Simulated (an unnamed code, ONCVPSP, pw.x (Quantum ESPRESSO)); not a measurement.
# pw.x on bcc Si: one setting changed

Potential: optimised norm-conserving Vanderbilt (ONCV), ONCVPSP 4.0.1.1 (patched build), LDA (Perdew-Wang 92); core [Ne], reference 3s2 3p2; waves: 3s: rc 1.85 bohr, ncon 3, nbas 8, qcut 3.3 1/bohr, 1 projector; 3p: rc 1.90 bohr, ncon 4, nbas 8, qcut 4.5 1/bohr, 2 projectors, debl 3.8 Ha; d scattering state at 0.11 Ha: rc 1.50 bohr, ncon 4, nbas 8, qcut 6.4 1/bohr, 2 projectors, debl 0.3 Ha; local part: polynomial inside 1.10 bohr (lpopt 5, dvloc0 0 Ha); core correction: none.

The reference run (k-mesh 15³, cutoffs 125/500 Ry, Fermi–Dirac 0.01 Ry, mixing_beta 0.4, conv_thr 1e-9, no spin) gives -0.86 GPa at 14.087 Å³/atom, where all-electron LAPW gives 0.22 GPa. This run, with its own iteration cap, changes nbnd to 1, a wrong or extreme entry chosen on purpose.

```
&control
  calculation='scf', prefix='x', pseudo_dir='./', outdir='./tmp', tstress=.true., disk_io='none'
/
&system
  ibrav=0, nat=1, ntyp=1, ecutwfc=125, ecutrho=500, nbnd=1,
  occupations='smearing', smearing='fd', degauss=0.01
/
&electrons
  conv_thr=1e-09, mixing_beta=0.4, electron_maxstep=70
/
ATOMIC_SPECIES
Si 1.0 Si.UPF
CELL_PARAMETERS angstrom
  -1.52143303 1.52143303 1.52143303
  1.52143303 -1.52143303 1.52143303
  1.52143303 1.52143303 -1.52143303
ATOMIC_POSITIONS crystal
Si 0.0000 0.0000 0.0000
K_POINTS automatic
15 15 15 0 0 0
```

```bash
pw.x < Si.scf.in > Si.scf.out
```

How does the run end?

It stops with "setup: too few bands". There must be at least as many bands as half the electrons, and more with smearing.

```
Error in routine setup (1):
     too few bands
```

One of the runs behind this, made with ONCVPSP, took 3.9 s on one thread of Arm Neoverse N1. The command was `oncvpsp.x < Si.dat > Si.out`. The host was shared, so the time is rough. The version of Quantum ESPRESSO was 7.5.
